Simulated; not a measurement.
Structure optimisation: manganese, simple cubic

The calculation used an electronic-structure code, DFT, revPBE, plane waves (420 eV) with PAW, scalar-relativistic. The PAW files were generated under PBE, with cores re-solved for the functional.

k-point mesh 13×13×13, Fermi-Dirac smearing 0.05 eV, starting moments 3.00 μB. Cell and atoms relax.

Starting structure:

```yaml
crystal:
  lattice:
    - [2.3324620846, 0.0, 0.0]
    - [0.0, 2.3324620846, 0.0]
    - [0.0, 0.0, 2.3324620846]
  atoms:
    - { symbol: Mn, position: [0.0, 0.0, 0.0], spin: 3.0 }
hamiltonian:
  xc: revpbe
  pseudopotentials:
    kind: paw
    paw:
      Mn: "pseudopotentials/Mn.paw"
basis:
  ecutwfc: 420
  fft_grid_basis: typed
kpoints:
  mp_grid: { grid: [13, 13, 13], shift: [0, 0, 0] }
magnetization:
  spin_polarized: true
scf:
  occupations: { method: fermi_dirac, width: 0.05 }
relax:
  max_steps: 60
  f_tol: 0.01
  cell: {}
output:
  write_density: true
  write_potential: true
  elf: true
  volumetric_format: npy
```

**Question.** What cell does the relaxation end in?

**Answer.** Pm-3m (spin ignored) with a = 2.303 Å; 12.21 Å³ per atom against 12.69 at the start (-3.8 %).

**Question.** How much energy does the relaxation gain?

**Answer.** 9.6 meV per atom.

**Question.** Which magnetic state does it end in?

**Answer.** ferromagnetic, net 0.57 μB per atom; moments 0.55 μB.

The revPBE relaxation behind this took 7.1 s of wall time on 2 threads of Arm Neoverse V1. The host was shared with other jobs. The program was a development build.
